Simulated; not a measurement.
Theory: DFT PBE, scalar-relativistic, plane waves, PAW. All cells share a 420 eV cutoff and Γ-centred k meshes spaced at most about 0.3 Å⁻¹ (about 0.25 or finer for metals, 2π included). No spin polarisation.

These are static total energies at zero pressure.

Question: Order these relaxed structures of SbAu3S3 by energy, lowest first, with the energy over the lowest of them.
A. Space group P4mm (No. 99), tetragonal, a = 5.101 Å, c = 5.592 Å. Sb is surrounded by 4 S at 2.84 Å and 4 Au at 3.06 Å; S on a site of symmetry 2mm has 3 Au at 2.55–2.64 Å, 2 Sb at 2.84 Å and 1 Au at 2.95 Å; around S on a site of symmetry 4mm lie 4 Au at 2.55 Å and 2 Au at 2.78–2.81 Å; Au on a site of symmetry 4mm has 4 S at 2.55 Å and 2 S at 2.78–2.81 Å; 1 more site not described.
B. Space group Amm2 (No. 38), orthorhombic, a = 5.438 Å, b = 7.218 Å, c = 8.273 Å. Sb has 4 Au at 2.76 Å and 2 S at 2.79 Å; around S on a site of symmetry m lie 1 S at 2.05 Å and 2 Au at 2.74 Å; around S on a site of symmetry mm2 lie 2 S at 2.05 Å and 2 Sb at 2.79 Å; Au on a site of symmetry mm2 is surrounded by 4 Au at 2.75–2.77 Å; 1 more site not described.
C. Space group P6/mmm (No. 191), hexagonal, a = 5.773 Å, c = 5.078 Å. Around Sb lie 6 Au at 2.89 Å; around S lie 2 Au at 2.54 Å and 4 S at 2.89 Å; Au is surrounded by 2 S at 2.54 Å, 2 Sb at 2.89 Å and 4 Au at 2.89 Å.

Answer: A (0 meV/atom), B (13 meV/atom), C (240 meV/atom). B holds S–S units of three or more atoms (shortest 2.05 Å) (bonds between like non-metal atoms; other contacts aren't counted). All come from invented guesses. Even the lowest of the cells shown lies +0.16 eV/atom against the elements.

The k mesh leaves some 4 meV/atom of noise in the energy of each metallic cell. Spin–orbit coupling, which can matter for Au and Sb, is left out. Cells relaxed within their symmetry can be saddle points. Some candidate types were left out of the draw beforehand, so a known form may be missing.
